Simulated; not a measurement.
Method: DFT PBE, scalar-relativistic, plane waves, PAW. Settings: cutoff 420 eV, Γ-centred meshes spaced at most about 0.3 Å⁻¹, and about 0.25 Å⁻¹ or finer for metals (2π included), Gaussian smearing. No spin polarisation in the final relaxations.

Formation energies are uncorrected and refer to the elements' standard structures at the same level.

A relaxed structure of ZnSe2 has 21.93 Å³/atom, +0.06 eV/atom against the elements, no gap on its mesh:

```cif
data_structure
_symmetry_space_group_name_H-M 'P4/mmm'
_symmetry_Int_Tables_number 123
_cell_length_a 4.1557
_cell_length_b 4.1557
_cell_length_c 3.8092
_cell_angle_alpha 90.000
_cell_angle_beta 90.000
_cell_angle_gamma 90.000
_cell_volume 65.78
loop_
_atom_site_label
_atom_site_type_symbol
_atom_site_symmetry_multiplicity
_atom_site_Wyckoff_symbol
_atom_site_fract_x
_atom_site_fract_y
_atom_site_fract_z
_atom_site_occupancy
Zn1 Zn 1 a 0.00000 0.00000 0.00000 1
Se1 Se 2 e 0.00000 0.50000 0.50000 1
```

Problem. S takes the place of Se on the same sites, and the cell is relaxed. What changes?

Solution. ZnS2 has a = 3.901 Å, c = 3.610 Å: 18.31 Å³/atom, +0.21 eV/atom against the elements, no gap on its mesh. The volume per atom changes by -16.5 % and the formation energy by +0.15 eV/atom (from unrounded values). Covalent radii: Se 1.20 Å, S 1.05 Å; electronegativities 2.55 and 2.58. The cell follows the size of the atom. Zn is surrounded by 8 S at 2.66 Å; S has 4 Zn at 2.66 Å and 4 S at 2.76 Å.

```xyz
3
Lattice="3.9005 0.0000 0.0000 0.0000 3.9005 0.0000 0.0000 0.0000 3.6104" Properties=species:S:1:pos:R:3 pbc="T T T"
Zn    0.0000    0.0000    1.8052
S     0.0000    1.9503    0.0000
S     1.9503    0.0000    0.0000
```

The two cells were relaxed from separate starts that ended on the same group and sites; neither need be the stable form of its compound. The reference forms of S and Se are held partly by dispersion forces, which this level lacks. Cells relaxed within their symmetry can be saddle points.

Of two of the runs behind this (PBE cell relaxation; inputs of 3 atoms), the shorter took 48 s of wall time and the longer 73 s, on one thread of Intel Xeon 6975P-C (Granite Rapids) or Intel Xeon Platinum 8259CL (Skylake/Cascade Lake). Launch command: `dft run input.yaml --threads 1 --pin off --max-ram 2560MiB --backend cpu --events-out ev --progress --plain --runs-dir out`. The hosts were shared with other jobs. The program was a development build.
